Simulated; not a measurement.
Input, command and steps of a relaxation.

```yaml
crystal:
  lattice:
    - [4.5917974674, 0.0, 0.0]
    - [0.0, 4.5917974674, 0.0]
    - [0.0, 0.0, 4.6333351089]
  atoms:
    - { symbol: Li, position: [0.255, 0.255, 0.275] }
    - { symbol: Li, position: [0.255, 0.745, 0.725] }
    - { symbol: Li, position: [0.745, 0.745, 0.275] }
    - { symbol: Li, position: [0.745, 0.255, 0.725] }
    - { symbol: P, position: [0.0, 0.0, 0.0] }
    - { symbol: Os, position: [0.0, 0.5, 0.5] }
    - { symbol: Os, position: [0.5, 0.0, 0.5] }
basis:
  ecutwfc: 420
kpoints:
  mp_grid: { grid: [4, 4, 4] }
hamiltonian:
  xc: pbe
scf:
  occupations: { method: gaussian, width: 0.1 }
  lower_state_search: "off"
output:
  forces: true
  stress: true
  eigenvalues: true
relax:
  adjacent_minimum: "off"
  f_tol: 0.04
  max_steps: 70
  cell: { stress_tol: 0.4 }
```

```bash
dft run input.yaml --threads 1 --pin off --max-ram 2560MiB --backend cpu --events-out ev --progress --plain --runs-dir out
```

Computed with DFT PBE, scalar-relativistic, plane waves, PAW.

Of 28 frames 10 are shown, positions in Å and forces in eV/Å; the SCF threshold varies from step to step. Steps run on the plane waves of an earlier cell, with a Pulay correction in the pressure. The basis is chosen afresh for the last frame, the zero of the energies, and at times for earlier ones too; energy and pressure step there, also at an unchanged geometry. Here that happened at steps 16 (-192 meV/atom, 12.5 GPa), 25 (-21 meV/atom, 1.9 GPa); the frames before carry an error of that size.

```xyz
7
Lattice="4.5918 0.0000 0.0000 0.0000 4.5918 0.0000 0.0000 0.0000 4.6333" Properties=species:S:1:pos:R:3:forces:R:3 pbc="T T T" step=1 free_energy_over_end_meV_per_atom=2343.23 pressure_GPa=31.18
Li    1.1709    1.1709    1.2742    1.6214    1.6214   -3.9718
Li    1.1709    3.4209    3.3592    1.6214   -1.6214    3.9718
Li    3.4209    3.4209    1.2742   -1.6214   -1.6214   -3.9718
Li    3.4209    1.1709    3.3592   -1.6214    1.6214    3.9718
P     0.0000    0.0000    0.0000    0.0000    0.0000    0.0000
Os    0.0000    2.2959    2.3167    0.0000    0.0000    0.0000
Os    2.2959    0.0000    2.3167    0.0000    0.0000    0.0000
7
Lattice="4.6635 0.0000 0.0000 0.0000 4.6635 0.0000 0.0000 0.0000 4.8560" Properties=species:S:1:pos:R:3:forces:R:3 pbc="T T T" step=4 free_energy_over_end_meV_per_atom=1144.86 pressure_GPa=-0.56
Li    1.4806    1.4806    0.8949    0.2315    0.2315   -0.8574
Li    1.4806    3.1829    3.9610    0.2315   -0.2315    0.8574
Li    3.1829    3.1829    0.8949   -0.2315   -0.2315   -0.8574
Li    3.1829    1.4806    3.9610   -0.2315    0.2315    0.8574
P     0.0000    0.0000    0.0000    0.0000    0.0000    0.0000
Os    0.0000    2.3318    2.4280    0.0000    0.0000    0.0000
Os    2.3318    0.0000    2.4280    0.0000    0.0000    0.0000
7
Lattice="4.3097 0.0000 0.0000 0.0000 4.3097 0.0000 0.0000 0.0000 5.4198" Properties=species:S:1:pos:R:3:forces:R:3 pbc="T T T" step=7 free_energy_over_end_meV_per_atom=985.29 pressure_GPa=-1.65
Li    1.4197    1.4197    0.9062   -0.3103   -0.3103    0.4239
Li    1.4197    2.8900    4.5136   -0.3103    0.3103   -0.4239
Li    2.8900    2.8900    0.9062    0.3103    0.3103    0.4239
Li    2.8900    1.4197    4.5136    0.3103   -0.3103   -0.4239
P     0.0000    0.0000    0.0000    0.0000    0.0000    0.0000
Os    0.0000    2.1548    2.7099    0.0000    0.0000    0.0000
Os    2.1548    0.0000    2.7099    0.0000    0.0000    0.0000
7
Lattice="3.9138 0.0000 0.0000 0.0000 3.9138 0.0000 0.0000 0.0000 6.0947" Properties=species:S:1:pos:R:3:forces:R:3 pbc="T T T" step=10 free_energy_over_end_meV_per_atom=719.97 pressure_GPa=0.64
Li    1.2911    1.2911    1.1108   -0.1768   -0.1768    0.0596
Li    1.2911    2.6227    4.9839   -0.1768    0.1768   -0.0596
Li    2.6227    2.6227    1.1108    0.1768    0.1768    0.0596
Li    2.6227    1.2911    4.9839    0.1768   -0.1768   -0.0596
P     0.0000    0.0000    0.0000    0.0000    0.0000    0.0000
Os    0.0000    1.9569    3.0473    0.0000    0.0000    0.0000
Os    1.9569    0.0000    3.0473    0.0000    0.0000    0.0000
7
Lattice="3.6585 0.0000 0.0000 0.0000 3.6585 0.0000 0.0000 0.0000 6.6913" Properties=species:S:1:pos:R:3:forces:R:3 pbc="T T T" step=13 free_energy_over_end_meV_per_atom=637.52 pressure_GPa=-0.27
Li    1.1481    1.1481    1.3087   -0.0275   -0.0275   -0.0120
Li    1.1481    2.5104    5.3825   -0.0275    0.0275    0.0120
Li    2.5104    2.5104    1.3087    0.0275    0.0275   -0.0120
Li    2.5104    1.1481    5.3825    0.0275   -0.0275    0.0120
P     0.0000    0.0000    0.0000    0.0000    0.0000    0.0000
Os    0.0000    1.8293    3.3456    0.0000    0.0000    0.0000
Os    1.8293    0.0000    3.3456    0.0000    0.0000    0.0000
7
Lattice="3.6713 0.0000 0.0000 0.0000 3.6713 0.0000 0.0000 0.0000 6.6586" Properties=species:S:1:pos:R:3:forces:R:3 pbc="T T T" step=16 free_energy_over_end_meV_per_atom=445.36 pressure_GPa=12.47
Li    1.1532    1.1532    1.2955   -0.0038   -0.0038   -0.0071
Li    1.1532    2.5180    5.3631   -0.0038    0.0038    0.0071
Li    2.5180    2.5180    1.2955    0.0038    0.0038   -0.0071
Li    2.5180    1.1532    5.3631    0.0038   -0.0038    0.0071
P     0.0000    0.0000    0.0000    0.0000    0.0000    0.0000
Os    0.0000    1.8356    3.3293    0.0000    0.0000    0.0000
Os    1.8356    0.0000    3.3293    0.0000    0.0000    0.0000
7
Lattice="3.6100 0.0000 0.0000 0.0000 3.6100 0.0000 0.0000 0.0000 7.3418" Properties=species:S:1:pos:R:3:forces:R:3 pbc="T T T" step=19 free_energy_over_end_meV_per_atom=198.31 pressure_GPa=7.59
Li    1.0805    1.0805    1.5235   -0.1520   -0.1520    0.0636
Li    1.0805    2.5295    5.8183   -0.1520    0.1520   -0.0636
Li    2.5295    2.5295    1.5235    0.1520    0.1520    0.0636
Li    2.5295    1.0805    5.8183    0.1520   -0.1520   -0.0636
P     0.0000    0.0000    0.0000    0.0000    0.0000    0.0000
Os    0.0000    1.8050    3.6709    0.0000    0.0000    0.0000
Os    1.8050    0.0000    3.6709    0.0000    0.0000    0.0000
7
Lattice="3.5647 0.0000 0.0000 0.0000 3.5647 0.0000 0.0000 0.0000 8.0368" Properties=species:S:1:pos:R:3:forces:R:3 pbc="T T T" step=22 free_energy_over_end_meV_per_atom=46.69 pressure_GPa=3.14
Li    0.9778    0.9778    1.7817   -0.0760   -0.0760   -0.0256
Li    0.9778    2.5869    6.2551   -0.0760    0.0760    0.0256
Li    2.5869    2.5869    1.7817    0.0760    0.0760   -0.0256
Li    2.5869    0.9778    6.2551    0.0760   -0.0760    0.0256
P     0.0000    0.0000    0.0000    0.0000    0.0000    0.0000
Os    0.0000    1.7823    4.0184    0.0000    0.0000    0.0000
Os    1.7823    0.0000    4.0184    0.0000    0.0000    0.0000
7
Lattice="3.5569 0.0000 0.0000 0.0000 3.5569 0.0000 0.0000 0.0000 8.3577" Properties=species:S:1:pos:R:3:forces:R:3 pbc="T T T" step=25 free_energy_over_end_meV_per_atom=6.46 pressure_GPa=1.92
Li    0.9354    0.9354    1.8746    0.0040    0.0040    0.0182
Li    0.9354    2.6215    6.4831    0.0040   -0.0040   -0.0182
Li    2.6215    2.6215    1.8746   -0.0040   -0.0040    0.0182
Li    2.6215    0.9354    6.4831   -0.0040    0.0040   -0.0182
P     0.0000    0.0000    0.0000    0.0000    0.0000    0.0000
Os    0.0000    1.7784    4.1789    0.0000    0.0000    0.0000
Os    1.7784    0.0000    4.1789    0.0000    0.0000    0.0000
7
Lattice="3.5588 0.0000 0.0000 0.0000 3.5588 0.0000 0.0000 0.0000 8.6041" Properties=species:S:1:pos:R:3:forces:R:3 pbc="T T T" step=28 free_energy_over_end_meV_per_atom=0.00 pressure_GPa=-0.07
Li    0.9171    0.9171    1.9466    0.0114    0.0114    0.0043
Li    0.9171    2.6416    6.6575    0.0114   -0.0114   -0.0043
Li    2.6416    2.6416    1.9466   -0.0114   -0.0114    0.0043
Li    2.6416    0.9171    6.6575   -0.0114    0.0114   -0.0043
P     0.0000    0.0000    0.0000    0.0000    0.0000    0.0000
Os    0.0000    1.7794    4.3020    0.0000    0.0000    0.0000
Os    1.7794    0.0000    4.3020    0.0000    0.0000    0.0000
```

The start puts this composition into another compound's structure type, which needn't suit it. At the end the space group is P-42m (tolerance 0.05 Å).

It took 2.7 min on 1 thread of Arm Neoverse V1, on a shared host, peak memory 0.35 GiB.

The k mesh is coarse. Spin–orbit coupling is left out, which can shift energies with elements as heavy as these.